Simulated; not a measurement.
Input

```yaml
crystal:
  lattice:
    - [4.4691335775, -2.3015586197, 0.0]
    - [4.4691335775, 2.3015586197, 0.0]
    - [0.0, 0.0, 9.8759877929]
  atoms:
    - { symbol: I, position: [0.8427352896, 0.1572647104, 0.1220149726] }
    - { symbol: I, position: [0.6572647104, 0.3427352896, 0.6220149726] }
    - { symbol: I, position: [0.1572647104, 0.8427352896, 0.8779850274] }
    - { symbol: I, position: [0.3427352896, 0.6572647104, 0.3779850274] }
hamiltonian:
  xc: pbe
  pseudopotentials:
    kind: paw
    paw:
      I: "pseudopotentials/I.paw"
basis:
  ecutwfc: 420
  fft_grid_basis: typed
kpoints:
  mp_grid: { grid: [8, 8, 4], shift: [0, 0, 0] }
magnetization:
  spin_polarized: false
scf:
  occupations: { method: cold, width: 0.3 }
  lower_state_search: "off"
output:
  stress: true
  write_density: true
  write_potential: true
  elf: true
  volumetric_format: npy
```

Output

```
Engine: dft, x86_64-unknown-linux-gnu
Pseudopotentials: kind: paw
Pseudopotential: I, paw, valence charge 17, recommended cutoff 420 eV (normal) 
Functional definition: PBE
  parameter kappa = 0.804
  parameter beta = 0.06672455060314922
  exchange = pbe_x(kappa = kappa, mu = beta*pi^2/3)
  correlation = pbe_c(beta = beta)
Crystal: 4 atoms, lattice volume = 203.168 Å³
Basis set: ecut = 420 eV, 3981 PW (Γ)
Bands: 41, of which v1, the nominal top of the filled ones, is band 34 counted from 1 (33 counted from 0)
Symmetry: 8 space group operations
Space group: Cmce (ITA 64), of the structure as read, at distance tolerance 5.9e-5 Å
k-points: 63 of 256
Non-local potential: I, projectors of the file, l = 0: 2, l = 1: 2, l = 2: 2, l = 3: 2
PAW form: soft (Blöchl's): semilocal exchange-correlation on the pseudo side does not see the compensation charge
PAW one-centre angular grid: I, 590 points (default); XC on 64 Gauss nodes
Initial density: superposition of atomic densities (neutral atoms: chi_scale 0, normalization atom), corrected by the library's trained network
Initial wavefunctions: pseudopotential atomic-orbital guess
Functional: x = pbe(κ = 0.804, μ = 0.2195149727645171), c = pbe(β = 0.06672455060314922)
SCF iter   1: F=—  HF=-30051.594736 eV  |F-HF|=—  |Δ(HF+E_count)|=         —  Δρ=8.74e-4  dr2=1.17e-3  ethr=1.77e-3  ⟨swp⟩=8.3  Hψ=11537  notcnv=0
SCF iter   2: F=—  HF=-30051.595332 eV  |F-HF|=—  |Δ(HF+E_count)|=   1.07e-3  S|Δr|=   3.82e-3  Δρ=4.87e-4  dr2=4.47e-4  ethr=1.72e-6  ⟨swp⟩=3.0  Hψ=5756  notcnv=0
SCF iter   3: F=—  HF=-30051.595831 eV  |F-HF|=—  |Δ(HF+E_count)|=   2.72e-4  S|Δr|=   1.54e-3  Δρ=2.45e-4  dr2=9.86e-5  ethr=6.57e-7  ⟨swp⟩=3.0  Hψ=4977  notcnv=0
SCF iter   4: F=—  HF=-30051.596135 eV  |F-HF|=—  |Δ(HF+E_count)|=   1.66e-4  S|Δr|=   8.65e-4  Δρ=5.13e-5  dr2=6.57e-6  ethr=1.45e-7  ⟨swp⟩=2.0  Hψ=3397  notcnv=0
SCF iter   5: F=—  HF=-30051.596122 eV  |F-HF|=—  |Δ(HF+E_count)|=   3.11e-6  S|Δr|=   1.32e-4  Δρ=2.44e-5  dr2=2.09e-6  ethr=9.66e-9  ⟨swp⟩=2.0  Hψ=3511  notcnv=0
SCF iter   6: F=—  HF=-30051.596078 eV  |F-HF|=—  |Δ(HF+E_count)|=   8.39e-7  S|Δr|=   3.42e-4  Δρ=8.23e-6  dr2=1.57e-7  ethr=3.08e-9  ⟨swp⟩=3.0  Hψ=4797  notcnv=0
SCF iter   7: F=-30051.596069 eV  HF=-30051.596069 eV  |F-HF|=3.69e-9  |Δ(HF+E_count)|=   3.83e-7  S|Δr|=   6.97e-5  Δρ=1.42e-6  dr2=5.06e-9  ethr=1.47e-10  ⟨swp⟩=17.7  Hψ=20268  notcnv=0
Mixer restart at iter 7: flushing history
SCF iter   8: F=—  HF=-30051.632879 eV  |F-HF|=—  |Δ(HF+E_count)|=         —  Δρ=8.49e-5  dr2=2.63e-5  ethr=7.44e-12  ⟨swp⟩=2.0  Hψ=3397  notcnv=0
SCF iter   9: F=—  HF=-30051.632869 eV  |F-HF|=—  |Δ(HF+E_count)|=   9.34e-6  S|Δr|=   3.05e-8  Δρ=2.23e-5  dr2=1.29e-6  ethr=7.44e-12  ⟨swp⟩=5.0  Hψ=8311  notcnv=0
SCF iter  10: F=—  HF=-30051.632869 eV  |F-HF|=—  |Δ(HF+E_count)|=   6.46e-8  S|Δr|=  5.21e-10  Δρ=8.11e-6  dr2=1.97e-7  ethr=7.44e-12  ⟨swp⟩=4.0  Hψ=7429  notcnv=0
SCF iter  11: F=-30051.632869 eV  HF=-30051.632869 eV  |F-HF|=2.47e-8  |Δ(HF+E_count)|=   1.15e-7  S|Δr|=   2.94e-9  Δρ=2.76e-6  dr2=4.30e-8  ethr=7.44e-12  ⟨swp⟩=13.0  Hψ=17794  notcnv=0
SCF 1 converged in 11 iterations: F = -30051.632869 eV  dr2 = 4.30e-8
SCF converged after 11 iterations
Stability not checked: this state was not tested for a lower state beside it, because cold or Methfessel-Paxton smearing, or corrected tetrahedra, fill the levels in a way that the test cannot read (fill_not_monotonic; see scf.lower_state_search)
Free energy (F): -30051.632869 eV
F+E_penalty+E_count: -30051.632870 eV  (lagrangian_ev)
Harris-Foulkes:  -30051.632869 eV  (|F-HF|=2.47e-8)
Internal energy: -30051.632869 eV  (E = F + TS)
E sigma→0 (E₀):  -30051.632869 eV
Fermi energy:    3.655027 eV
Smearing:        width narrowed from 0.3000 eV (input) to 0.1370 eV after iteration 7, whose occupations did not sum to the number of electrons (Fermi level in a gap)
Step filling:    the computed levels leave a gap of 0.9944 eV = 7.3 smearing widths at the electron count; against every level under it full and every level over it empty, smearing changes F+E_penalty+E_count by +6.77e-8 meV and its σ→0 estimate by -2.10e-6 meV
--- Per-component energies (eV) ---
  E_band       = -1708.819793
  E_kinetic    = 752.028491
  E_local      = -9179.725281  (includes V_loc(G=0)·N_el)
  E_nonlocal   = -367.963152
  E_hartree    = 4626.411996
  E_xc         = -510.248983
  E_vxc        = -511.277545  (∫ρ·V_xc dr)
  E_paw        = -19258.427847  (= ΣΔE_a)
  E_vpaw       = -1654.721478  (= ΣTr[D̂ρ^β])
  E_aug_tail   = -0.000023  (compensation charges beyond the density's cutoff)
  E_ewald      = -6113.708071
  E_smearing   = 0.000000  (= −TS)
  E_closure    = 0.000000  (closes the sum)
  E_count      = -0.000000  (occupations off the electron count; not in F)
  Σ components = -30051.632869   (vs F -30051.632869, Δ=0.00e0)
--- Stress (GPa, compression-positive) ---
        0.025660       0.000000       0.000000
        0.000000      -0.007992       0.000000
        0.000000       0.000000      -0.082560
  P = ⅓ Tr σ = -0.0216 GPa (-0.216 kbar)
--- Band table (eV; the first three rows and the last of 63) ---
  k-point 0: bands = ["-41.7620", "-41.7564", "-41.6944", "-41.6889", "-41.6737", "-41.6690", "-41.6554", "-41.6512", "-41.5937", "-41.5930", "-41.5756", "-41.5748", "-41.3361", "-41.3356", "-41.3347", "-41.3342", "-41.3323", "-41.3309", "-41.3294", "-41.3279", "-10.1396", "-9.5007", "-8.6170", "-7.5012", "-1.2207", "0.0990", "1.1573", "1.2456", "1.5555", "1.7372", "1.7942", "2.3250", "2.5211", "3.0830", "4.1239", "4.9536", "7.7331", "8.3526", "8.5563", "9.4252", "10.5671"]
  k-point 1: bands = ["-41.7612", "-41.7573", "-41.6935", "-41.6896", "-41.6731", "-41.6699", "-41.6546", "-41.6517", "-41.5936", "-41.5931", "-41.5755", "-41.5750", "-41.3361", "-41.3357", "-41.3346", "-41.3343", "-41.3321", "-41.3313", "-41.3291", "-41.3281", "-10.0789", "-9.6586", "-8.3967", "-7.6403", "-1.0538", "-0.1512", "1.2118", "1.3125", "1.5882", "1.5893", "1.9071", "2.4372", "2.4986", "3.0020", "4.1558", "4.7451", "7.8715", "8.4760", "8.5868", "9.4341", "10.9102"]
  k-point 2: bands = ["-41.7593", "-41.7593", "-41.6914", "-41.6914", "-41.6717", "-41.6717", "-41.6530", "-41.6530", "-41.5934", "-41.5934", "-41.5752", "-41.5752", "-41.3359", "-41.3359", "-41.3344", "-41.3344", "-41.3318", "-41.3318", "-41.3285", "-41.3285", "-9.9054", "-9.9054", "-7.9897", "-7.9897", "-0.6345", "-0.6345", "1.3673", "1.3673", "1.4696", "1.4696", "2.2069", "2.2069", "2.7832", "2.7832", "4.3671", "4.3671", "8.1778", "8.1778", "9.1513", "9.1513", "10.8645"]
  k-point 62: bands = ["-41.7593", "-41.7593", "-41.6914", "-41.6914", "-41.6717", "-41.6717", "-41.6530", "-41.6530", "-41.5934", "-41.5934", "-41.5752", "-41.5752", "-41.3359", "-41.3359", "-41.3344", "-41.3344", "-41.3317", "-41.3317", "-41.3285", "-41.3285", "-9.8428", "-9.8428", "-7.9559", "-7.9559", "-0.6190", "-0.6190", "0.4691", "0.4691", "1.4066", "1.4066", "2.1405", "2.1405", "2.3692", "2.3692", "4.3436", "4.3436", "9.2339", "9.2339", "10.1758", "10.1758", "10.7298"]
```

Command:

```sh
dft run input.yaml --threads 1 --pin off --max-ram 3584MiB --backend cpu --events-out ev --progress --plain --runs-dir out
```

On 1 thread of Intel(R) Xeon(R) Platinum 8259CL CPU @ 2.50GHz (Skylake/Cascade Lake) (shared host) this took about 67 s of wall time and 61 s of CPU time.
